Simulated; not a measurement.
Two states of TiO

```xyz
4
Lattice="4.5139 2.2570 2.2570 2.2570 4.5139 2.2570 2.2570 2.2570 4.5139" Properties=species:S:1:pos:R:3 pbc="T T T"
Ti    0.0000    0.0000    0.0000
Ti    4.5139    4.5139    4.5139
O     2.2570    2.2570    2.2570
O     6.7709    6.7709    6.7709
```

Single point with r2SCAN. Cutoff 500 eV, PAW datasets, 7×7×7 Γ-centred k mesh, fermi-dirac filling (width 0.1 eV).

State A: Ti1 up, Ti2 up (collinear spin). State B: Ti1 up, Ti2 down (collinear spin).

Question: Compare the two self-consistent states.

Answer: State B is lower by 102.2 meV an atom at zero smearing; in free energy at this smearing B lies -96.3 meV an atom from A.

| state | free energy (meV/atom) | largest moment in a small sphere (μB) | net moment (μB/cell) | gap on mesh (eV) | pressure (GPa) | largest force (eV/Å) |
| --- | --- | --- | --- | --- | --- | --- |
| A | 96.3 | 0.50 | 1.39 | metal | -26.6 | 0.00 |
| B | 0.0 | 1.14 | 0.00 | metal | -21.0 | 0.00 |

Origin: a known structure type with other elements, at an estimated volume, so it need not be a known compound. Caveats: the k mesh is coarse if the cell is a metal; atoms or cell far from equilibrium.

Of two timed runs behind this (inputs of 4 atoms), the shorter took 33 s of wall time and the longer 46 s, on one thread (processor not recorded). The program was a development build.
